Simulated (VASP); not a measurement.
# BAs: kernels and solvers of the Casida equation on one ground state

BAs, F-43m (no. 216), 2 atoms in the cell. DDH, TDDFT by the Casida equation; PAW potentials As_GW, B_GW (PBE set).

## Input

INCAR.step1:
```
EDIFF    = 1E-8           # SCF threshold, eV
ENCUT    = 320            # plane-wave cutoff, eV
ISMEAR   = 0              # smearing method
KPAR     = 4            
LASPH    = T              # aspherical terms in the spheres
LCHARG   = F              # write CHGCAR
LEPSILON = T              # dielectric tensor by DFPT
LRPA     = T            
LWAVE    = F              # write WAVECAR
PREC     = Accurate       # precision mode
SIGMA    = 0.02           # smearing width, eV
```

INCAR.step2, as INCAR.step1 but for:
```
- EDIFF = 1E-8
- LEPSILON = T
- LRPA = T
- LWAVE = F
+ EDIFF = 1E-5
+ LWAVE = T
+ NBANDS = 16
```

INCAR.step3, as INCAR.step2 but for:
```
- EDIFF = 1E-5
+ AEXX = 0.1045
+ ALGO = Normal
+ CSHIFT = 0.1
+ EDIFF = 1E-7
+ GGA = PE
+ HFSCREEN = 1.25
+ ISTART = 1
+ LHFCALC = T
+ LMODELHF = T
+ LOPTICS = T
+ NEDOS = 2000
+ PRECFOCK = Fast
```

INCAR.step4, as INCAR.step3 but for:
```
- ALGO = Normal
- CSHIFT = 0.1
- LOPTICS = T
- LWAVE = T
- NEDOS = 2000
+ ALGO = TDHF
+ ANTIRES = 0
+ CSHIFT = 0.15
+ ENCUTGW = 150
+ IBSE = 2
+ LADDER = T
+ LFXC = F
+ LHARTREE = T
+ LWAVE = F
+ NBANDSO = 4
+ NBANDSV = 4
+ NBSEEIG = 4
+ NOMEGA = 1000
+ OMEGAMAX = 25
```

INCAR.step5, as INCAR.step4 but for:
```
- ANTIRES = 0
+ ANTIRES = 1
```

INCAR.step6 changes the same tag again: ANTIRES = 2.

INCAR.step7, as INCAR.step6 but for:
```
- ANTIRES = 2
- LADDER = T
- LHARTREE = T
+ ANTIRES = 0
+ LADDER = F
+ LHARTREE = F
```

INCAR.step8, as INCAR.step7 but for:
```
- ANTIRES = 0
- LHARTREE = F
+ ANTIRES = 2
+ LHARTREE = T
```

INCAR.step9, as INCAR.step8 but for:
```
- ANTIRES = 2
- IBSE = 2
- LADDER = F
+ ANTIRES = 0
+ BSEPREC = High
+ IBSE = 3
+ LADDER = T
```

INCAR.step10, as INCAR.step9 but for:
```
- BSEPREC = High
- IBSE = 3
+ IBSE = 1
```

INCAR.step11, as INCAR.step10 but for:
```
- IBSE = 1
+ IBSE = 0
```

INCAR.step12, as INCAR.step11 but for:
```
- IBSE = 0
+ IBSE = 2
+ LTRIPLET = T
```

INCAR.step13, as INCAR.step12 but for:
```
- LHARTREE = T
- LTRIPLET = T
+ LHARTREE = F
```

INCAR.step14, as INCAR.step13 but for:
```
- LFXC = F
- LHARTREE = F
+ LFXC = T
+ LHARTREE = T
```

INCAR.step15, as INCAR.step14 but for:
```
- IBSE = 2
- KPAR = 4
- LFXC = T
+ IBSE = 0
+ LFXC = F
```

KPOINTS.step1:
```
k-points
0
Gamma
  8 8 8
```

KPOINTS.step2:
```
k-points
0
Gamma
  6 6 6
```

POSCAR:
```
BAs
1.0
    0.0000000000      2.3885000000      2.3885000000
    2.3885000000      0.0000000000      2.3885000000
    2.3885000000      2.3885000000      0.0000000000
As B
1 1
Direct
    0.7500000000      0.7500000000      0.7500000000
    0.0000000000      0.0000000000      0.0000000000
```

Commands (each step's output is kept before the next begins):
```
cat potpaw_PBE.64/As_GW/POTCAR potpaw_PBE.64/B_GW/POTCAR > POTCAR
cp INCAR.step1 INCAR
cp KPOINTS.step1 KPOINTS
mpirun -np 4 vasp_std > vasp.out
rm WAVECAR CHG
cp INCAR.step2 INCAR
cp KPOINTS.step2 KPOINTS
mpirun -np 4 vasp_std > vasp.out
cp INCAR.step3 INCAR
mpirun -np 4 vasp_std > vasp.out
cp INCAR.step4 INCAR
mpirun -np 4 vasp_std > vasp.out
cp INCAR.step5 INCAR
mpirun -np 4 vasp_std > vasp.out
cp INCAR.step6 INCAR
mpirun -np 4 vasp_std > vasp.out
cp INCAR.step7 INCAR
mpirun -np 4 vasp_std > vasp.out
cp INCAR.step8 INCAR
mpirun -np 4 vasp_std > vasp.out
cp INCAR.step9 INCAR
mpirun -np 4 vasp_std > vasp.out
cp INCAR.step10 INCAR
mpirun -np 4 vasp_std > vasp.out
cp INCAR.step11 INCAR
mpirun -np 4 vasp_std > vasp.out
cp INCAR.step12 INCAR
mpirun -np 4 vasp_std > vasp.out
cp INCAR.step13 INCAR
mpirun -np 4 vasp_std > vasp.out
cp INCAR.step14 INCAR
mpirun -np 4 vasp_std > vasp.out
cp INCAR.step15 INCAR
mpirun -np 1 vasp_std > vasp.out
```

## Result

- Direct gap on the mesh (eV): 4.21
- Gap on the mesh (eV): 1.98
- Bands: 16

One ground state, settings moved in the last step alone:

| Settings | ε at zero frequency | First excitation (eV) | First bright (eV) | Time (s) |
|---|---|---|---|---|
| LOPTICS | 8.88 | – | – | 51 |
| Hartree and ladder terms, Tamm-Dancoff | 9.58 | 3.962 | 3.965 | 25 |
| Hartree and ladder terms, ANTIRES 1 | 9.41 | 3.965 | 3.967 | 30 |
| Hartree and ladder terms, ANTIRES 2 | 9.41 | 3.962 | 3.965 | 52 |
| independent particles | 8.71 | 4.209 | 4.209 | 15 |
| RPA: Hartree term alone, ANTIRES 2 | 8.06 | 4.212 | 4.213 | 42 |
| Lanczos (IBSE 3) | 9.58 | – | – | 17 |
| time evolution (IBSE 1) | 9.55 | – | – | 48 |
| KPAR with the old driver (IBSE 0) | – | – | – | no result |
| triplet | – | 3.954 | – | 19 |
| ladder without the Hartree term | 10.09 | 3.954 | 3.957 | 20 |
| with the local kernel | 9.67 | 3.961 | 3.964 | 32 |
| old driver (IBSE 0) on one core | 9.58 | 3.962 | 3.965 | 84 |

Make-up of the lowest excitation in the first BSE or Casida row on this mesh, one of several of nearly equal energy, so its shares depend on the choice among them:

| k point | From band | To band | Share |
|---|---|---|---|
| 0.000 0.000 0.000 | 2 | 6 | 0.43 |
| 0.000 0.000 0.000 | 3 | 5 | 0.43 |
| 0.000 0.000 0.000 | 2 | 5 | 0.05 |
| 0.000 0.000 0.000 | 3 | 6 | 0.05 |
| 0.000 0.000 0.000 | 4 | 6 | 0.01 |
| 0.000 0.000 0.000 | 3 | 7 | 0.01 |

AEXX = 0.1045 is one over the ε of the first step (9.6), and HFSCREEN = 1.25 comes from the density of valence electrons.

Limits: The 6×6×6 mesh is coarse for a spectrum: peaks stand apart that a denser mesh merges, and ε at zero frequency comes out too high; the pairs hold 4 valence and 4 conduction bands, and what lies beyond is missing from ε.

VASP 6.6.1 took 462 s on 4 cores (Intel Xeon Platinum 8259CL @ 2.50GHz (Skylake/Cascade Lake)), a shared host.
